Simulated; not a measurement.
Level of theory: DFT PBE, scalar-relativistic, plane waves, PAW. Settings: cutoff 420 eV, Γ-centred meshes spaced at most about 0.3 Å⁻¹, and about 0.25 Å⁻¹ or finer for metals (2π included), Gaussian smearing. No spin polarisation in the final relaxations.

These are static total energies at zero pressure. All come from trial cells, and lower structures may exist.

Task: Order these relaxed structures of MgCdTeS by energy, lowest first, with the energy over the lowest of them.
A. Space group P4/mmm (No. 123), tetragonal, a = 3.872 Å, c = 12.114 Å. Around Mg lie 4 S at 2.74 Å; around Cd lie 4 Te at 2.74 Å; Te has 4 Cd at 2.74 Å; S is surrounded by 4 Mg at 2.74 Å.
B. Space group P4/mmm (No. 123), tetragonal, a = 4.071 Å, c = 5.790 Å. Around Mg lie 4 S at 2.88 Å and 2 Te at 2.90 Å; Cd has 4 Te at 2.88 Å and 2 S at 2.90 Å; around Te lie 4 Cd at 2.88 Å and 2 Mg at 2.90 Å; around S lie 4 Mg at 2.88 Å and 2 Cd at 2.90 Å.
C. Space group P3m1 (No. 156), trigonal, a = 4.207 Å, c = 7.008 Å. Mg has 3 S at 2.57 Å and 3 Te at 3.27 Å; Cd is surrounded by 1 S at 2.50 Å and 3 Te at 2.84 Å; around Te lie 3 Cd at 2.84 Å and 3 Mg at 3.27 Å; S has 1 Cd at 2.50 Å and 3 Mg at 2.57 Å.
D. Space group P4/nmm (No. 129), tetragonal, a = 4.090 Å, c = 15.292 Å. Mg has 1 S at 2.43 Å and 4 S at 2.91 Å; Cd is surrounded by 4 Te at 2.87 Å and 4 Cd at 2.89 Å; Te has 4 Cd at 2.87 Å; S is surrounded by 1 Mg at 2.43 Å and 4 Mg at 2.91 Å.

Result: C (0 meV/atom), B (134 meV/atom), D (217 meV/atom), A (426 meV/atom). Forms: C P3m1; B P4/mmm; D P4/nmm; A P4/mmm. Counting S or Te atoms around Cd and Mg (for each partner element, those within 1.25 times its shortest distance or 1.15 times the sum of covalent radii, where it is the nearest in units of that sum or under 1.3; a plus sign parts groups by distance over the sum of covalent radii): C has Mg 6, Cd 4; B has Mg 6, Cd 4+2; D has Mg 1+4, Cd 4; A has Mg 4, Cd 4.

Weakly bound directions are ill-defined at this level, which has no dispersion term (P4/nmm, P4/mmm at 45.4 Å³/atom), and this can change margins and order among such cells. These runs have no spin–orbit coupling, which can matter for Te. Cells relaxed within their symmetry can be saddle points. Some structure types and database cells were kept out of the candidates from the start, so a known form may be missing.

Time and hardware: 4 of the runs behind this (PBE cell relaxation; inputs of 4 to 8 atoms) needed 9.8 to 77 s of wall time each, on one thread of AMD EPYC 9R45 (Zen 5). Launch command: `dft run input.yaml --threads 1 --pin off --max-ram 2560MiB --backend cpu --events-out ev --progress --plain --runs-dir out`. The hosts were shared, and the program was a development build.
